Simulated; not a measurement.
**BaS: a single-point run**

Aim: a sound single-point run of BaS. The structure is shown as the input types it. The cell is built on a prototype (zincblende) and needn't be the phase found in nature.

Program: an electronic-structure code. Level of theory: density functional or hybrid calculation with the settings of its input, plane waves (as first typed). These are calculated values, not measurements.

5 further runs of the same task are left out: 1 for a known fault of the program, 4 that didn't finish.

## Step 1: The starting structure

It takes space group F-43m (No. 216, cubic). The conventional cell has a = 7.039 Å, b = 7.039 Å, c = 7.039 Å, α = 90.00°, β = 90.00°, γ = 90.00°. Ba (site symmetry -43m) has 4 S at 3.05 Å as nearest neighbours. S (site symmetry -43m) has 4 Ba at 3.05 Å as nearest neighbours.

Coordinates:

```xyz
2
Lattice="0.0000 3.5194 3.5194 3.5194 0.0000 3.5194 3.5194 3.5194 0.0000" Properties=species:S:1:pos:R:3 pbc="T T T"
Ba    0.0000    0.0000    0.0000
S     1.7597    1.7597    1.7597
```

## Step 2: Input and run

input.yaml

```yaml
crystal:
  lattice:
    - [0.0, 3.5194117709, 3.5194117709]
    - [3.5194117709, 0.0, 3.5194117709]
    - [3.5194117709, 3.5194117709, 0.0]
  atoms:
    - { symbol: Ba, position: [0.0, 0.0, 0.0] }
    - { symbol: S, position: [0.25, 0.25, 0.25] }
kpoints:
  mp_grid: { grid: [4, 4, 4] }
hamiltonian:
  xc: pbe
scf:
  occupations: { method: fixed }
  n_extra_bands: 4
  convergence: { dr2_threshold: 0.01 }
  max_iter: 73
output:
  forces: true
  stress: true
  eigenvalues: true
```

Launch:

```
dft run input.yaml --threads 4 --pin off --max-ram 3686MiB --backend cpu --events-out ev --progress --plain --runs-dir out
```

Q: Will this input give a usable result? If not, why, and what should change?

The program finished normally, with warnings (force scf threshold loose, stress scf threshold loose). Its log warns: «scf.convergence.dr2_threshold = 1e-2 eV is looser than this run's default, which is 1e-7 eV or tighter. The error in the forces grows as the threshold's square root ...»

The threshold asked is loose, but the program put off the close and ended at dr2 = 4.7e-8, so little accuracy was lost here.

The test: delete scf.convergence.dr2_threshold (the default then holds).

Two timed runs behind this (inputs of 2 atoms) took 1.4 s of wall time each, on 4 threads (processor not recorded). Of these: PBE single point, 1.4 s. The program was a development build.
